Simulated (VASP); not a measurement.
SrZrO3: relaxation of cell and atoms with LDA

The system is SrZrO3.

```xyz
5
Lattice="4.0940 0.0000 0.0000 0.0000 4.0940 0.0000 0.0000 0.0000 4.0940" Properties=species:S:1:pos:R:3 pbc="T T T"
Sr    0.0000    0.0000    0.0000
Zr    2.0470    2.0470    2.0470
O     2.0470    2.0470    0.0000
O     2.0470    0.0000    2.0470
O     0.0000    2.0470    2.0470
```

Measurements of this composition are mostly on another form, of space group No. 62.

```yaml
Program: VASP 6.6.1
Task: relaxation of cell and atoms
Functional: LDA
Potentials_or_basis: VASP PAW LDA potentials, release 64 (Sr_sv, Zr_sv, O)
Cutoff: 600 eV
k_mesh: 6 × 6 × 6
Occupations: gaussian, width 0.02 eV
Spin: no spin polarisation
Dipole_correction: no
Further_INCAR_settings: ALGO = Fast; EDIFF = 1e-07; IBRION = 2; EDIFFG = -0.002; NSW = 100; ISIF = 3
```

```
Relaxed volume                         : 13.78 Å³/atom
Relaxed cell                           : a = 4.100 Å, b = 4.100 Å, c = 4.100 Å, α = 90.00°, β = 90.00°, γ = 90.00°
Space group after relaxing (to 0.05 Å) : Pm-3m (No. 221)
Energy gained by relaxing              : 0.1 meV/atom
Ionic steps                            : 3
Pressure after relaxing                : 0.0 GPa
Band gap on the k mesh                 : 3.29 eV, indirect (least direct gap 3.53 eV)
```

Step by step:
| step | energy change (eV) | largest force (eV/Å) | pressure (GPa) | volume (Å³) |
| --- | --- | --- | --- | --- |
| 1 | 0.0000 | 0.0000 | 0.74 | 68.62 |
| 2 | 0.0003 | 0.0000 | -0.87 | 69.25 |
| 3 | -0.0007 | 0.0000 | 0.00 | 68.91 |

Final structure:
```cif
data_structure
_symmetry_space_group_name_H-M 'P 1'
_symmetry_Int_Tables_number 1
_cell_length_a 4.0998
_cell_length_b 4.0998
_cell_length_c 4.0998
_cell_angle_alpha 90.000
_cell_angle_beta 90.000
_cell_angle_gamma 90.000
_cell_volume 68.91
loop_
_atom_site_label
_atom_site_type_symbol
_atom_site_fract_x
_atom_site_fract_y
_atom_site_fract_z
_atom_site_occupancy
Sr1 Sr 0.00000 0.00000 0.00000 1
Zr1 Zr 0.50000 0.50000 0.50000 1
O1 O 0.50000 0.50000 0.00000 1
O2 O 0.50000 0.00000 0.50000 1
O3 O 0.00000 0.50000 0.50000 1
```

Levels at points of the mesh, in eV from the valence-band top:
| k point | band 17 | band 18 | band 19 | band 20 | band 21 | band 22 | band 23 | band 24 |
| --- | --- | --- | --- | --- | --- | --- | --- | --- |
| (0.00, 0.00, 0.00) | -1.07 | -0.24 | -0.24 | -0.24 | 3.29 | 3.29 | 3.29 | 4.62 |
| (0.50, 0.00, 0.00) | -1.92 | -1.77 | -0.37 | -0.37 | 3.78 | 6.05 | 6.05 | 6.40 |
| (0.50, 0.50, 0.00) | -1.47 | -1.47 | -0.64 | -0.08 | 6.04 | 6.04 | 6.71 | 6.74 |
| (0.50, 0.50, 0.50) | -3.54 | 0.00 | 0.00 | 0.00 | 6.13 | 6.13 | 6.13 | 7.54 |

It took 3.3 min on 1 thread of AMD EPYC 9R45 (Zen 5), with other jobs on the host, peak memory 0.19 GiB.

A k mesh can miss the band edges.
